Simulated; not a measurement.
Level of theory: DFT PBE, scalar-relativistic, plane waves, PAW. All cells share a 420 eV cutoff and Γ-centred k meshes spaced at most about 0.3 Å⁻¹ (about 0.25 or finer for metals, 2π included). No spin polarisation.

Temperature and zero-point effects are left out.

Compare these two cells of SrZr₅O, each relaxed at this level.

A.

```
CELL_PARAMETERS angstrom
2.55870 -4.54719 0.00000
2.55870 4.54719 0.00000
0.00000 0.00000 6.61222
ATOMIC_POSITIONS crystal
Sr 0.50000 0.50000 0.00000
Zr 0.16144 0.83856 0.73912
Zr 0.83856 0.16144 0.73912
Zr 0.16144 0.83856 0.26088
Zr 0.83856 0.16144 0.26088
Zr 0.50000 0.50000 0.50000
O 0.00000 0.00000 0.00000
```

B.

```
CELL_PARAMETERS angstrom
3.77088 0.00000 0.00000
0.00000 3.77088 0.00000
0.00000 0.00000 10.83010
ATOMIC_POSITIONS crystal
Sr 0.00000 0.00000 0.00000
Zr 0.50000 0.50000 0.79426
Zr 0.50000 0.50000 0.20574
Zr 0.00000 0.00000 0.35670
Zr 0.50000 0.50000 0.50000
Zr 0.00000 0.00000 0.64330
O 0.50000 0.50000 0.00000
```

Question: Which form is favoured at zero pressure, and by what margin per atom?

Answer: B is lower, by 71 meV/atom. A has space group Cmmm (No. 65), 22.0 Å³/atom and no gap on its mesh; B has space group P4/mmm (No. 123), 22.0 Å³/atom and no gap. In A, Sr is surrounded by 2 O at 2.56 Å and 14 Zr at 3.31–3.53 Å; Zr on a site of symmetry m is surrounded by 1 O at 2.27 Å, 4 Zr at 2.94–3.16 Å, 4 Zr at 3.35–3.46 Å and 3 Sr at 3.42–3.53 Å; O is surrounded by 4 Zr at 2.27 Å and 2 Sr at 2.56 Å; 1 more site not described. In B, around Sr lie 4 O at 2.67 Å, 8 Zr at 3.47 Å, 4 Sr at 3.77 Å and 2 Zr at 3.86 Å; around Zr on a site of symmetry 4mm lie 1 O at 2.23 Å, 5 Zr at 3.13–3.19 Å, 4 Sr at 3.47 Å and 4 Zr at 3.77 Å; O has 2 Zr at 2.23 Å and 4 Sr at 2.67 Å; 2 more sites not described. Both come from invented guesses. The lowest form computed isn't among them: it has space group P4/nmm (No. 129), 21.8 Å³/atom and lies 51 meV/atom below the best shown.

Cells relaxed within their symmetry can be saddle points. Some candidate types were left out of the draw beforehand, so a known form may be missing.
